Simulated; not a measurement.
## HfC2 (CaC2-type structure)

The computed numbers are results of PBE, scalar-relativistic (no spin polarisation) in a plane-wave PAW code at 420 eV, Γ-centred 7×7×7 mesh, 0.05 eV Gaussian smearing; PAW files: the program's generated set soft_2.

```yaml
crystal:
  lattice:
    - [-3.36220, 3.36220, 5.87526]
    - [1.68110, -1.68110, 2.93763]
    - [1.68110, 1.68110, -2.93763]
  atoms:
    - { symbol: Hf, position: [0.00000, 0.00000, 0.00000] }
    - { symbol: C, position: [0.19299, 0.38597, 0.00000] }
    - { symbol: C, position: [0.30701, 0.61403, 0.00000] }
    - { symbol: Hf, position: [0.50000, 0.00000, 0.00000] }
    - { symbol: C, position: [0.69299, 0.38597, 0.00000] }
    - { symbol: C, position: [0.80701, 0.61403, 0.00000] }
```

The cell came from substitution into a structure type; whether the compound takes it is for experiment to say.

The cell above (space group I4/mmm at a tolerance of 0.05 Å) comes from a relaxation within its symmetry on a finer mesh. All atoms were then moved at random (spread 0.15 Å) and the cell was relaxed without symmetry.

A non-hydrostatic stress of up to 0.4 GPa remains in this cell.

Question: Is the structure a local minimum under this test?

Answer: It returns: the energy ends within 0.1 meV/atom of the undisturbed cell and space group I4/mmm is found again (tolerance 0.05 Å). The test covers only distortions that fit this cell.

(step (a selection, trial steps included), E − E(end) (meV/atom)): (1, 2569.1), (2, 199.8), (3, 93.2), (4, 36.0), (5, 21.1), (6, 3.3), (7, 0.2), (8, 0.0), (9, 0.0), (10, 0.0), (11, 0.0)

These numbers lack spin–orbit coupling. The k-mesh is coarse, so small energy differences aren't converged.

Wall-clock times with 6 atoms in the input, where recorded: PBE single point, 6.2 s; PBE cell relaxation, 4.9 min. They ran on 2 threads of Arm Neoverse V2. Launch command: `dft run input.yaml --threads 2 --pin off --max-ram 2662MiB --backend cpu --events-out ev --progress --plain --runs-dir out`. This isn't a like-for-like benchmark. The hosts were shared, so the times are rough. The program was a development build.
